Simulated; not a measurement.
Method: DFT PBE, scalar-relativistic, plane waves, PAW, and for the lanthanide a 4f-in-core norm-conserving potential. All cells share a 690 eV cutoff and Γ-centred k meshes spaced at most about 0.3 Å⁻¹ (about 0.25 or finer for metals, 2π included). No spin polarisation.

These are static total energies at zero pressure.

Two forms of Tm3F were relaxed alike.

1.

```cif
data_structure
_symmetry_space_group_name_H-M 'P4/mmm'
_symmetry_Int_Tables_number 123
_cell_length_a 5.4802
_cell_length_b 5.4802
_cell_length_c 3.3847
_cell_angle_alpha 90.000
_cell_angle_beta 90.000
_cell_angle_gamma 90.000
_cell_volume 101.65
loop_
_atom_site_label
_atom_site_type_symbol
_atom_site_symmetry_multiplicity
_atom_site_Wyckoff_symbol
_atom_site_fract_x
_atom_site_fract_y
_atom_site_fract_z
_atom_site_occupancy
Tm1 Tm 1 c 0.50000 0.50000 0.00000 1
Tm2 Tm 2 e 0.50000 0.00000 0.50000 1
F1 F 1 a 0.00000 0.00000 0.00000 1
```

2.

```cif
data_structure
_symmetry_space_group_name_H-M 'P4/mmm'
_symmetry_Int_Tables_number 123
_cell_length_a 3.3115
_cell_length_b 3.3115
_cell_length_c 8.6625
_cell_angle_alpha 90.000
_cell_angle_beta 90.000
_cell_angle_gamma 90.000
_cell_volume 94.99
loop_
_atom_site_label
_atom_site_type_symbol
_atom_site_symmetry_multiplicity
_atom_site_Wyckoff_symbol
_atom_site_fract_x
_atom_site_fract_y
_atom_site_fract_z
_atom_site_occupancy
Tm1 Tm 1 b 0.00000 0.00000 0.50000 1
Tm2 Tm 2 h 0.50000 0.50000 0.78599 1
F1 F 1 a 0.00000 0.00000 0.00000 1
```

Problem. Which arrangement of the elements on these sites is preferred, and by what margin?

Solution. Cell 2 is lower, by 0.37 eV/atom. The two share one framework of sites and differ in which element sits where. Cell 1 has space group P4/mmm (No. 123), 25.4 Å³/atom and no gap on its mesh; cell 2 has space group P4/mmm (No. 123), 23.7 Å³/atom and no gap. Counting Tm atoms around F (those within 1.25 times the shortest such distance or 1.15 times the sum of covalent radii; a plus sign parts nearer from farther groups; the shortest distance is added where it is long for a bond), cell 1 has F 8+4 from 3.2 Å and cell 2 has F 8 from 3.0 Å. The denser one is the lower, and pressure would at first widen the difference. Both come from invented guesses. Shaken at random and relaxed again, cell 1 falls into a cell with space group Amm2 (No. 38), 0.68 eV/atom lower, so it is a saddle point or a shallow minimum. Shaken at random and relaxed again, cell 2 falls into a cell with space group Amm2 (No. 38), 0.35 eV/atom lower and the lowest form computed, so it is a saddle point or a shallow minimum.

The lanthanide is trivalent by construction, without f bands, f moments or other valences.
